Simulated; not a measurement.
Relaxing an invented BeTe₆ structure

Method: DFT PBE, scalar-relativistic, plane waves, PAW. Cutoff 420 eV, Gaussian smearing, Γ-centred meshes. Cell and atoms relax first on a coarse mesh, the cell is then made exact in the group found at 0.06 to 0.08 Å, and last on a converged mesh; the steps can't lower the symmetry of their start. No spin polarisation.

Recipe of this trial structure of BeTe₆: random cell by space group and Wyckoff sites (P-42m, No. 111). Its size is a rough estimate.

```cif
data_structure
_symmetry_space_group_name_H-M 'P-42m'
_symmetry_Int_Tables_number 111
_cell_length_a 6.5670
_cell_length_b 6.5670
_cell_length_c 4.8015
_cell_angle_alpha 90.000
_cell_angle_beta 90.000
_cell_angle_gamma 90.000
_cell_volume 207.06
loop_
_atom_site_label
_atom_site_type_symbol
_atom_site_symmetry_multiplicity
_atom_site_Wyckoff_symbol
_atom_site_fract_x
_atom_site_fract_y
_atom_site_fract_z
_atom_site_occupancy
Be1 Be 1 d 0.50000 0.50000 0.00000 1
Te1 Te 4 n 0.74077 0.74077 0.59900 1
Te2 Te 2 e 0.50000 0.00000 0.00000 1
```

The zero of energy is the elements' standard structures at the same level; no fitted shifts are applied.

Problem. Which structure results?

Solution. The symmetry stays P-42m (No. 111). The volume per atom grows by 22.9 %, from 29.6 to 36.4 Å³. The shortest distance goes from 2.95 Å (Be–Te) to 2.46 Å (Be–Te). The ratio c/a of the conventional cell changes by a factor of 0.82. Conventional cell: a = 7.502 Å, c = 4.521 Å. Be is surrounded by 4 Te at 2.46 Å; Te on a site of symmetry m has 1 Be at 2.46 Å and 4 Te at 3.10–3.22 Å; Te on a site of symmetry 222 has 4 Te at 3.10 Å.

```cif
data_structure
_symmetry_space_group_name_H-M 'P-42m'
_symmetry_Int_Tables_number 111
_cell_length_a 7.5017
_cell_length_b 7.5017
_cell_length_c 4.5215
_cell_angle_alpha 90.000
_cell_angle_beta 90.000
_cell_angle_gamma 90.000
_cell_volume 254.45
loop_
_atom_site_label
_atom_site_type_symbol
_atom_site_symmetry_multiplicity
_atom_site_Wyckoff_symbol
_atom_site_fract_x
_atom_site_fract_y
_atom_site_fract_z
_atom_site_occupancy
Be1 Be 1 d 0.50000 0.50000 0.00000 1
Te1 Te 4 n 0.68658 0.68658 0.67676 1
Te2 Te 2 e 0.50000 0.00000 0.00000 1
```

Problem. How does it come out in energy, and is it a metal?

Solution. The formation energy is +0.06 eV/atom and the gap on the 4×4×8 mesh of the 7-atom cell is 0 eV (a metal).

A positive value: parting into the elements would lower its energy.

The last run used Gaussian smearing of 0.10 eV. Spin–orbit coupling, which can matter for Te, is left out. The reference form of Te is held partly by dispersion forces, which this level lacks. A structure relaxed within its symmetry needn't be a true minimum.

Of two of the runs behind this (PBE cell relaxation; inputs of 7 atoms), the shorter took 93 s of wall time and the longer 5.1 min, on one thread of Arm Neoverse V2. Launch command: `dft run input.yaml --threads 1 --pin off --max-ram 2560MiB --backend cpu --events-out ev --progress --plain --runs-dir out`. The hosts were shared, so the times are rough. The program was a development build.
